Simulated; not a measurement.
RbAgI2, ordered on the rocksalt lattice (R-3m) with 4 atoms a cell, relaxed with r2SCAN in a PAW code. Space group R-3m (No. 166), trigonal; conventional cell a = 4.671 Å, c = 24.011 Å, 37.81 Å³ an atom. Rb has 6 I at 3.61 Å; Ag has 6 I at 3.14 Å; I has 3 Ag at 3.14 Å and 3 Rb at 3.61 Å.

The axes x, y and z are those of this cell:
```yaml
crystal:
  lattice:
    - [2.33567, 1.34850, 8.00368]
    - [-2.33567, 1.34850, 8.00368]
    - [0.00000, -2.69700, 8.00368]
  atoms:
    - { symbol: Rb, position: [0.00000, 0.00000, 0.00000] }
    - { symbol: Ag, position: [0.50000, 0.50000, 0.50000] }
    - { symbol: I, position: [0.23326, 0.23326, 0.23326] }
    - { symbol: I, position: [0.76674, 0.76674, 0.76674] }
```

Unstrained: The PBE gap is indirect, 2.184 eV (T to Γ), below the direct gap of 2.299 eV at Γ. The r2SCAN gap is indirect, 2.775 eV (T to Γ), below the direct gap of 2.884 eV at Γ. With HSE06 the valence top lies at T and the conduction bottom at Γ, 3.339 eV higher; the smallest vertical gap, at Γ, is 3.458 eV. Meshes: PBE 6×6×6, r2SCAN 6×6×6, HSE06 4×4×4. Strains are changes of length per length, and xy shears are angles. After each strain the atoms were relaxed again with r2SCAN within the symmetry that the strain leaves, so tilts or polar shifts that break it weren't tested; points keep the names that they have in the unstrained zone. No spin polarisation and no zero-point or thermal motion; the cell was built from a prototype and may be hypothetical.

(1) Estimate what xy shear, engineering strain (angle) -5.19 % does to the gap.

(2) Apply uniaxial -5.82 % along z, other directions held. How far does the gap move, against the unstrained cell?

## Answers

(1) PBE: the gap goes from 2.184 to 2.092 eV (-0.092 eV). r2SCAN: the gap goes from 2.775 to 2.673 eV (-0.102 eV). The r2SCAN energy rises by 0.1 meV an atom.

(2) PBE: the gap goes from 2.184 to 2.307 eV (+0.123 eV). r2SCAN: the gap goes from 2.775 to 2.909 eV (+0.134 eV). HSE06: the gap goes from 3.339 to 3.471 eV (+0.132 eV); the edges move from T → Γ to L → Γ. The r2SCAN energy rises by 14.1 meV an atom.

No spin-orbit coupling is included; it can move band edges with weight on the heavy atoms by tenths of an eV.

Wall times with 4 atoms in the input: PBE single point (2 runs), 4 to 12 s each on 4 threads; PBE band structure, 11 s on 2 threads; r2SCAN single point (3 runs), 7.3 to 21 s each on 2 to 4 threads; PBE relaxation, 30 s on 2 threads; r2SCAN relaxation, 63 s on 2 threads; HSE06 single point (2 runs), 1.8 to 3.4 min each on 2 to 4 threads. They ran on Arm Neoverse V1 (where recorded). Launch command of the longest: `dft run input.yaml --threads 2 --pin off --max-ram 2211MiB --backend cpu --events-out ev --progress --plain --runs-dir out`. The times give a sense of scale, and aren't a controlled comparison. Some hosts were shared, so the times are rough. The program was a development build.
